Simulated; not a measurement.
Method: DFT PBE, scalar-relativistic, plane waves, PAW. Settings: cutoff 420 eV, Γ-centred meshes spaced at most about 0.3 Å⁻¹, and about 0.25 Å⁻¹ or finer for metals (2π included), Gaussian smearing. No spin polarisation.

Each guess is relaxed in cell and atoms at zero pressure, on a coarse mesh first where it starts far from rest and then on a converged one. The steps can't lower the symmetry of the start, but it can rise. Energies are static (0 K, no zero-point motion).

Two unrelaxed guesses for Cd₄SbO:

A.

```yaml
crystal:
  lattice:
    - [0.00000, 3.96097, 3.96097]
    - [3.96097, 0.00000, 3.96097]
    - [3.96097, 3.96097, 0.00000]
  atoms:
    - { symbol: Cd, position: [0.62587, 0.62587, 0.12239] }
    - { symbol: Cd, position: [0.62587, 0.12239, 0.62587] }
    - { symbol: Cd, position: [0.12239, 0.62587, 0.62587] }
    - { symbol: Cd, position: [0.62587, 0.62587, 0.62587] }
    - { symbol: Sb, position: [0.00000, 0.00000, 0.00000] }
    - { symbol: O, position: [0.25000, 0.25000, 0.25000] }
```

B.

```yaml
crystal:
  lattice:
    - [-2.91864, 2.91864, 4.09833]
    - [2.91864, -2.91864, 4.09833]
    - [2.91864, 2.91864, -4.09833]
  atoms:
    - { symbol: Cd, position: [0.75000, 0.25000, 0.50000] }
    - { symbol: Cd, position: [0.25000, 0.75000, 0.50000] }
    - { symbol: Cd, position: [0.81367, 0.81367, 0.00000] }
    - { symbol: Cd, position: [0.18633, 0.18633, 0.00000] }
    - { symbol: Sb, position: [0.50000, 0.50000, 0.00000] }
    - { symbol: O, position: [0.00000, 0.00000, 0.00000] }
```

Question: Which guess leads to the lower structure, and by how much?

Answer: B ends lower, by 120 meV/atom. A: F-43m at 20.7 Å³/atom → F-43m at 21.9 Å³/atom; B: I4/mmm at 23.3 Å³/atom → I4/mmm at 28.1 Å³/atom. Counting Cd or Sb atoms around O (for each partner element, those within 1.25 times its shortest distance or 1.15 times the sum of covalent radii, where it is the nearest in units of that sum or under 1.3; the shortest distance is added where it is long for a bond), the end of A has O 12 from 3.3 Å and the end of B has O 2. End of A. Conventional cell: a = 8.066 Å. Cd has 6 Cd at 2.84–2.87 Å, 3 O at 3.34 Å and 3 Sb at 3.35 Å; Sb is surrounded by 12 Cd at 3.35 Å and 4 O at 3.49 Å; around O lie 12 Cd at 3.34 Å and 4 Sb at 3.49 Å (long contacts). End of B. Conventional cell: a = 5.935 Å, c = 9.585 Å. Around Cd on a site of symmetry -4m2 lie 4 Cd at 2.99 Å; Sb has 2 Cd at 2.79 Å; around O lie 2 Cd at 2.00 Å; 1 more site not described.

Ends held by symmetry can be saddle points. Neither end is the lowest form computed: that has space group P4/mmm (No. 123) and lies 226 meV/atom below the better end. Even the lowest of the cells shown lies +0.17 eV/atom against the elements. These runs have no spin–orbit coupling, which can matter for Sb. Some structure types and database cells were kept out of the candidates from the start, so a known form may be missing.
